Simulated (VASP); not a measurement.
# TiSi (Amm2) in VASP: relaxation of cell and atoms with PBE

Aim: the relaxation of cell and atoms of TiSi with PBE.

Everything below comes from runs of VASP 6.6.1. Logs are shortened: lines on timing, memory, paths and dates and some standing lists are left out, and cuts for length are marked.

### 1 The crystal as given

Symmetry: Amm2, No. 38, orthorhombic system. Conventional cell: a = 4.151 Å, b = 2.574 Å, c = 4.710 Å, α = 90.00°, β = 90.00°, γ = 90.00°. Ti (site symmetry mm2) has 6 Si at 2.57 to 2.58 Å and 6 Ti at 2.57 to 2.68 Å as nearest neighbours. Si (site symmetry mm2) has 6 Ti at 2.57 to 2.58 Å and 6 Si at 2.57 to 2.68 Å as nearest neighbours.

The cell was built by a generator and needn't be a form met in nature.

### 2 Relaxation of cell and atoms, PBE

Contents of INCAR:

```
  PREC = Normal
  ENCUT = 520
  EDIFF = 1E-4
  ISMEAR = 0
  SIGMA = 0.15
  LREAL = False
  LASPH = True
  NELM = 60
  ALGO = Fast
  ISIF = 3
  LWAVE = False
  LCHARG = False
  GGA = PE
  IBRION = 2
  NSW = 24
  EDIFFG = -0.08
```

Contents of KPOINTS:

```
Automatic mesh
0
Gamma
  5 9 9
```

Contents of POSCAR:

```
TiSi
1.0
    4.1512492300      0.0000000000      0.0000000000
    0.0000000000      1.2868326000      2.3551179600
    0.0000000000     -1.2868326000      2.3551179600
Ti Si
1 1
Direct
    0.0000000000      0.3394415400      0.3394415400
    0.5000000000      0.6605584600      0.6605584600
```

Potentials or basis: VASP PAW PBE potentials, release 64 (Ti_sv, Si).

Command:

```console
cat potpaw_PBE.64/Ti_sv/POTCAR potpaw_PBE.64/Si/POTCAR > POTCAR
mpirun -np 1 vasp_std > vasp.out
```

OUTCAR:

```text
PREC = Normal
   ENCUT = 520
   EDIFF = 1E-4
   ISMEAR = 0
   LREAL = False
   LASPH = True
   NELM = 60
   ISIF = 3
   GGA = PE
   IBRION = 2
   NSW = 24
   EDIFFG = -0.08

 ion  position               nearest neighbor table
   1  0.000  0.339  0.339-   2 2.57   2 2.57   2 2.58   2 2.58   2 2.58   2 2.58
   2  0.500  0.661  0.661-   1 2.57   1 2.57   1 2.58   1 2.58   1 2.58   1 2.58

  LATTYP: Found a base centered orthorhombic cell.
 ALAT       =     2.5736652000
 B/A-ratio  =     1.8301665345
 C/A-ratio  =     1.6129717377

  Lattice vectors:

 A1 = (   0.0000000000,   1.2868326000,  -2.3551179600)
 A2 = (   0.0000000000,   1.2868326000,   2.3551179600)
 A3 = (   4.1512492300,   0.0000000000,   0.0000000000)

Analysis of symmetry for initial positions (statically):
=====================================================================
 Subroutine PRICEL returns:
 Original cell was already a primitive cell.

 Routine SETGRP: Setting up the symmetry group for a
 base centered orthorhombic supercell.

 Subroutine GETGRP returns: Found  4 space group operations
 (whereof  4 operations were pure point group operations)
 out of a pool of  8 trial point group operations.

The static configuration has the point symmetry C_2v.

Analysis of symmetry for dynamics (positions and initial velocities):
=====================================================================
 Subroutine PRICEL returns:
 Original cell was already a primitive cell.

 Routine SETGRP: Setting up the symmetry group for a
 base centered orthorhombic supercell.

 Subroutine GETGRP returns: Found  4 space group operations
 (whereof  4 operations were pure point group operations)
 out of a pool of  8 trial point group operations.

The dynamic configuration has the point symmetry C_2v.

 Subroutine INISYM returns: Found  4 space group operations
 (whereof  4 operations are pure point group operations),
 and found     1 'primitive' translations

----------------------------------------------------------------------------------------

                                     Primitive cell

  volume of cell :      25.1619

  direct lattice vectors                    reciprocal lattice vectors
     4.151249230  0.000000000  0.000000000     0.240891342  0.000000000  0.000000000
     0.000000000  1.286832600  2.355117960     0.000000000  0.388550927  0.212303591
     0.000000000 -1.286832600  2.355117960     0.000000000 -0.388550927  0.212303591

  length of vectors
     4.151249230  2.683750873  2.683750873     0.240891342  0.442769283  0.442769283

  position of ions in fractional coordinates (direct lattice)
     0.000000000  0.339441540  0.339441540
     0.500000000  0.660558460  0.660558460

  ion indices of the primitive-cell ions
   primitive index   ion index
                 1           1
                 2           2

----------------------------------------------------------------------------------------

 KPOINTS: Automatic mesh

Automatic generation of k-mesh.
 Grid dimensions read from file:
 generate k-points for:    5    9    9

 Generating k-lattice:

  Cartesian coordinates                     Fractional coordinates (reciprocal lattice)
     0.048178268  0.000000000  0.000000000     0.200000000  0.000000000  0.000000000
     0.000000000  0.043172325  0.023589288     0.000000000  0.111111111 -0.000000000
     0.000000000 -0.043172325  0.023589288     0.000000000 -0.000000000  0.111111111

  Length of vectors
     0.048178268  0.049196587  0.049196587

  Shift w.r.t. Gamma in fractional coordinates (k-lattice)
     0.000000000  0.000000000  0.000000000

 Subroutine IBZKPT returns following result:
 ===========================================

 Found     75 irreducible k-points:

 Following reciprocal coordinates:
            Coordinates               Weight
  0.000000  0.000000  0.000000      1.000000
  0.200000  0.000000  0.000000      2.000000
  0.400000  0.000000  0.000000      2.000000
  0.000000  0.111111 -0.000000      4.000000
  0.200000  0.111111 -0.000000      8.000000
  0.400000  0.111111 -0.000000      8.000000
[... 16 lines left out ...]
  0.200000  0.333333  0.111111      8.000000
  0.400000  0.333333  0.111111      8.000000
 [... further k-points ...]
   k-points           NKPTS =     75   k-points in BZ     NKDIM =     75   number of bands    NBANDS=     12
   number of dos      NEDOS =    301   number of ions     NIONS =      2
   total plane-waves  NPLWV =   6144
   dimension x,y,z NGX =    24 NGY =   16 NGZ =   16
   dimension x,y,z NGXF=    48 NGYF=   32 NGZF=   32
   ions per type =               1   1
   NGX,Y,Z   is equivalent  to a cutoff of   9.61,  9.91,  9.91 a.u.
   NGXF,Y,Z  is equivalent  to a cutoff of  19.22, 19.82, 19.82 a.u.
 SYSTEM =  unknown system
   PREC   = normal    normal or accurate (medium, high low for compatibility)
   ISTART =      0    job   : 0-new  1-cont  2-samecut
   ICHARG =      2    charge: 1-file 2-atom 10-const
   ISPIN  =      1    spin polarized calculation?
   LNONCOLLINEAR =      F non collinear calculations
   LSORBIT =      F    spin-orbit coupling
   LASPH  =      T    aspherical Exc in radial PAW
   ENCUT  =  520.0 eV  38.22 Ry    6.18 a.u.   7.72  4.99  4.99*2*pi/ulx,y,z
   NELM   =     60;   NELMIN=  2; NELMDL= -5     # of ELM steps
   EDIFF  = 0.1E-03   stopping-criterion for ELM
   LREAL  =      F    real-space projection
   EDIFFG = -.8E-01   stopping-criterion for IOM
   NSW    =     24    number of steps for IOM
   IBRION =      2    ionic relax: 0-MD 1-quasi-New 2-CG
   NFREE  =      1    steps in history (QN), initial steepest desc. (CG)
   ISIF   =      3    stress and relaxation
   ISYM   =      2    0-nonsym 1-usesym 2-fastsym
   POTIM  = 0.5000    time-step for ionic-motion
   TEBEG  =    0.0;   TEEND  =   0.0 temperature during run
   PSTRESS=    0.0 pullay stress
   NELECT =      16.0000    total number of electrons
   NUPDOWN=      -1.0000    fix difference up-down
   EMIN   =  10.00;   EMAX   =-10.00  energy-range for DOS
   EFERMI =   0.00;   METHOD = LEGACY
   ISMEAR =     0;   SIGMA  =   0.15  broadening in eV -4-tet -1-fermi 0-gaus
   EFERMI_NEDOS =   21; number of points for ismear=-14 and -15
   IALGO  =     68    algorithm
   IMIX   =      4    mixing-type and parameters
     AMIX     =   0.40;   BMIX     =  1.00
     AMIX_MAG =   1.60;   BMIX_MAG =  1.00
  volume/ion in A,a.u.               =      12.58        84.90
  Fermi-wavevector in a.u.,A,eV,Ry     =   1.407776  2.660311 26.964490  1.981834
  Thomas-Fermi vector in A             =   2.530001
   LORBIT       =      0    0 simple, 1 ext, 2 COOP (PROOUT), +10 PAW based schemes
   GGA     = PE    functional components
   LHFCALC =     F    Hartree Fock is set to
   AEXX    =    0.0000 exact exchange contribution
   IVDW    =     0    specifies the selected vdW correction
   LEPSILON=     F    determine dielectric tensor
   LRPA    =     F    only Hartree local field effects (RPA)
 conjugate gradient relaxation of ions
 non-spin polarized calculation
 RMM-DIIS sequential band-by-band and
 Gauss-broadening in eV      SIGMA  =   0.15
  energy-cutoff  :      520.00
  volume of cell :       25.16
 maximum number of plane-waves:       691
   NGX = 15   NGY =  9   NGZ =  9

--------------------------------------- Ionic step        1  -------------------------------------------

 number of electron      15.9999997 magnetization

 Free energy of the ion-electron system (eV)
  ---------------------------------------------------
  ext. energy  EPLUGINS =         0.00000000
  ---------------------------------------------------
  free energy    TOTEN  =       -13.75980742 eV

  energy without entropy =      -13.75132632  energy(sigma->0) =      -13.75556687

 E-fermi :  11.8554     XC(G=0): -12.4487

 val. band max:       11.8529157183   @ k =   0.0000  -0.3333   0.2222
 cond. band min:      11.8872881278   @ k =   0.2000   0.2222   0.1111
 fundamental gap:      0.0343724095
 Fermi energy:        11.8553870696

 k-point     1 :       0.0000    0.0000    0.0000
  band No.  band energies     occupation
      1     -44.4061      2.00000
      2     -20.8502      2.00000
      3     -20.0303      2.00000
      4     -19.9034      2.00000
      5      -1.0911      2.00000
      6       8.4801      2.00000
      7       8.8818      2.00000
      8      12.6517      0.00000
      9      13.5804      0.00000
     10      14.9790      0.00000
     11      15.3207      0.00000
     12      16.8494      0.00000
[... 380 lines left out ...]
--------------------------------------- Ionic step        2  -------------------------------------------

 number of electron      15.9999990 magnetization

------------------------ aborting loop EDIFF was not reached (unconverged)  ----------------------------

  FORCE on cell =-STRESS in cart. coord.  units (eV):
  Direction    XX          YY          ZZ          XY          YZ          ZX
  --------------------------------------------------------------------------------------
  -------------------------------------------------------------------------------------
  Total       -5.1814923     -3.5201222     -3.1758997      0.0000000      0.0000000      0.0000000
  in kB     -235.0965816   -159.7162828   -144.0980926      0.0000000      0.0000000      0.0000000
  external PRESSURE =    -179.6369857 kB  Pullay stress =       0.0000000 kB
[... 53 lines left out ...]
  FREE ENERGIE OF THE ION-ELECTRON SYSTEM (eV)
  ---------------------------------------------------
  free  energy   TOTEN  =       -14.1909984792 eV

  energy  without entropy=      -14.1828007226  energy(sigma->0) =      -14.18689960

[... ionic steps 4 to 14 ...]

--------------------------------------- Ionic step       15  -------------------------------------------

 number of electron      15.9999983 magnetization

------------------------ aborting loop because EDIFF is reached ----------------------------------------
[... 67 lines left out ...]
--------------------------------------- Ionic step       17  -------------------------------------------

 number of electron      15.9999984 magnetization

 Free energy of the ion-electron system (eV)
  ---------------------------------------------------
  ext. energy  EPLUGINS =         0.00000000
  ---------------------------------------------------
  free energy    TOTEN  =       -14.22628315 eV

  energy without entropy =      -14.21598743  energy(sigma->0) =      -14.22113529

 E-fermi :   9.5804     XC(G=0): -11.6376

 val. band max:        9.4723003193   @ k =   0.4000  -0.1111   0.1111
 cond. band min:       9.6253770572   @ k =   0.0000   0.2222   0.1111
 fundamental gap:      0.1530767379
 Fermi energy:         9.5803563703

 k-point     1 :       0.0000    0.0000    0.0000
  band No.  band energies     occupation
      1     -46.9842      2.00000
      2     -23.3777      2.00000
      3     -22.8792      2.00000
      4     -22.8756      2.00000
      5      -2.0199      2.00000
      6       6.8863      2.00000
      7       7.0777      2.00000
      8      10.5831      0.00000
      9      10.6212      0.00000
     10      12.0997      0.00000
     11      12.1392      0.00000
     12      14.3954      0.00000
[... 374 lines left out ...]
  FREE ENERGIE OF THE ION-ELECTRON SYSTEM (eV)
  ---------------------------------------------------
  free  energy   TOTEN  =       -14.2262831467 eV

  energy  without entropy=      -14.2159874341  energy(sigma->0) =      -14.22113529

 reached required accuracy - stopping structural energy minimisation
```

Wall time 90 s (1 thread of Intel Xeon Platinum 8488C (Sapphire Rapids), shared host); peak memory 0.14 GiB.

Results:

```
Free energy                            : -14.2263 eV
Relaxed volume                         : 14.98 Å³/atom
Relaxed cell                           : a = 4.227 Å, b = 2.863 Å, c = 2.863 Å, α = 59.82°, β = 90.00°, γ = 90.00°
Space group after relaxing (to 0.05 Å) : P-6m2 (No. 187)
Energy gained by relaxing              : 233.2 meV/atom
Ionic steps                            : 17
Pressure after relaxing                : -0.5 GPa
Largest force after relaxing           : 0.055 eV/Å
Band gap on the k mesh                 : none (metal or under the smearing width)
```

Forces on the atoms (eV/Å):
```
Ti   0.000  0.000 -0.055
Si   0.000  0.000  0.055
```

Stress tensor (GPa, compression positive):
```
-0.21  0.00  0.00
 0.00 -0.65  0.00
 0.00  0.00 -0.55
```

The path:
```tsv
step	energy change (eV)	largest force (eV/Å)	pressure (GPa)	volume (Å³)
1	0.0000	0.0522	31.66	25.16
2	0.0602	0.0803	-17.96	35.31
3	-0.4312	0.1117	1.24	29.32
4	-0.4373	0.1115	-0.04	29.88
5	-0.4356	0.1107	-0.49	30.27
6	-0.3430	0.1016	-10.62	32.73
7	-0.4347	0.1122	-3.01	30.38
8	-0.4576	0.1289	2.54	29.24
9	-0.4606	0.1175	2.21	29.51
10	-0.4606	0.1250	2.02	29.56
11	-0.4592	0.1210	0.98	29.72
12	-0.4604	0.1127	0.83	29.60
13	-0.4605	0.1144	1.13	29.58
14	-0.4652	0.0961	0.28	29.95
15	-0.4653	0.0928	-1.01	30.15
16	-0.4655	0.0957	-0.58	30.07
17	-0.4665	0.0553	-0.47	29.95
```

Final structure:
```
Ti Si
1.0
     4.22650    0.00000    0.00000
     0.00000    1.42773    2.48178
     0.00000   -1.42773    2.48178
Ti Si
1 1
Direct
  0.00000 0.33605 0.33605
  0.50000 0.66395 0.66395
```

Levels at points of the mesh, in eV from the Fermi level:
```
           k point  band 6  band 7  band 8  band 9  band 10  band 11
(0.00, 0.00, 0.00)   -2.69   -2.50    1.00    1.04     2.52     2.56
```

Caveat: the volume moved by over 15 % at a fixed basis, so the end points are rough; the relaxation stopped at a loose force limit of 0.08 eV/Å, so its end isn't a converged minimum.
